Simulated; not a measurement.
## In2BiN (ordering on zincblende) by several functionals

All numbers come from a plane-wave code. Note: simulated data, non-magnetic, for a generated structure that need not be the stable one.

Structure: In2BiN as one 4-atom ordering (P-4m2) on the zincblende lattice, at its r2SCAN minimum. The symmetry is P-4m2 (No. 115, tetragonal); a = 3.425 Å, c = 8.224 Å in the conventional setting, 24.12 Å³ an atom. N is surrounded by 4 In at 2.17 Å; In is surrounded by 2 N at 2.17 Å and 2 Bi at 3.26 Å; Bi is surrounded by 4 In at 3.26 Å and 4 Bi at 3.43 Å.

Relaxed lattice by functional, symmetry kept:
```json
{"functional": "PBE", "k mesh": "6×6×4", "a (Å)": "3.378", "c (Å)": "8.656", "volume (Å³/atom)": "24.69"}
{"functional": "r2SCAN", "k mesh": "8×8×4", "a (Å)": "3.425", "c (Å)": "8.224", "volume (Å³/atom)": "24.12"}
```

On this one geometry the levels give:
```json
{"level": "PBE", "k mesh": "8×8×4", "gap (eV)": "none (overlap 3.25)", "kind": "–", "edges": "–", "least direct gap (eV)": "–", "rough cost": "40 core-seconds"}
{"level": "PBE+SOC", "k mesh": "8×8×4", "gap (eV)": "none (overlap 2.43)", "kind": "–", "edges": "–", "least direct gap (eV)": "–", "rough cost": "2.3 core-minutes"}
{"level": "r2SCAN", "k mesh": "8×8×4", "gap (eV)": "none (overlap 3.45)", "kind": "–", "edges": "–", "least direct gap (eV)": "–", "rough cost": "60 core-seconds"}
```
All runs use a smearing of 0.02 eV.
Wave cutoffs: 420 eV, 500 eV (r2SCAN).
Costs come from shared machines and give only the order; PBE's includes the band path. The runs had 2 threads of Arm Neoverse N1, with other jobs on the host.

r2SCAN gives no gap: the lowest nominally empty band dips 3.45 eV below the top of the last filled one (its bottom at R, the top at Γ), so the cell is a metal or semimetal at this level. PBE+SOC gives no gap: the lowest nominally empty band dips 2.43 eV below the top of the last filled one (its bottom at R, the top at Γ), so the cell is a metal or semimetal at this level.

No level opens a gap, but no hybrid is among them, and semilocal functionals can close a real gap.

Only the levels marked +SOC include spin-orbit coupling.
